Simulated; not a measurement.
Method: DFT PBE, scalar-relativistic, plane waves, PAW. Settings: cutoff 420 eV, Γ-centred meshes spaced at most about 0.3 Å⁻¹, and about 0.25 Å⁻¹ or finer for metals (2π included), Gaussian smearing. No spin polarisation.

Each guess is relaxed in cell and atoms at zero pressure, on a coarse mesh first where it starts far from rest and then on a converged one. The steps can't lower the symmetry of the start, but it can rise. Energies are static (0 K, no zero-point motion).

Two unrelaxed guesses for PtSeS₃:

A.

```
Pt Se S
1.0
     4.72852    0.00000    0.00000
     0.00000    4.72852    0.00000
     0.00000    0.00000    4.73838
Pt Se S
1 1 3
Direct
  0.00000 0.00000 0.99282
  0.50000 0.50000 0.51482
  0.50000 0.00000 0.97522
  0.00000 0.50000 0.97522
  0.00000 0.00000 0.48593
```

B.

```
Pt Se S
1.0
     4.84021    0.00000    0.00000
     0.00000    4.84021    0.00000
     0.00000    0.00000    4.84021
Pt Se S
1 1 3
Direct
  0.50000 0.50000 0.50000
  0.00000 0.00000 0.00000
  0.00000 0.50000 0.50000
  0.50000 0.50000 0.00000
  0.50000 0.00000 0.50000
```

Task: Where do they end, and which end is lower?

Result: A ends lower, by 0.44 eV/atom. A: P4mm at 21.2 Å³/atom → P4mm at 21.9 Å³/atom; B: Pm-3m at 22.7 Å³/atom → Pm-3m (cubic perovskite type) at 20.6 Å³/atom. Counting S atoms around Pt and Se (those within 1.25 times the shortest such distance or 1.15 times the sum of covalent radii; a plus sign parts nearer from farther groups; the shortest distance is added where it is long for a bond), the end of A has Pt 5+1, Se 4 and the end of B has Pt 6, Se 12 from 3.3 Å. End of A. Conventional cell: a = 4.652 Å, c = 5.054 Å. Around Pt lie 5 S at 2.37–2.40 Å and 1 S at 2.69 Å; around Se lie 4 S at 2.51 Å; S on a site of symmetry 2mm is surrounded by 2 Pt at 2.40 Å and 2 Se at 2.51 Å; 1 more site not described. End of B. Conventional cell: a = 4.690 Å. Pt is surrounded by 6 S at 2.35 Å; Se has 12 S at 3.32 Å (long contacts); around S lie 2 Pt at 2.35 Å, 4 Se at 3.32 Å and 8 S at 3.32 Å.

Ends held by symmetry can be saddle points. Even the lowest of the cells shown lies +0.27 eV/atom against the elements. These runs have no spin–orbit coupling, which can matter for Pt. Some candidate types were left out of the draw beforehand, so a known form may be missing.
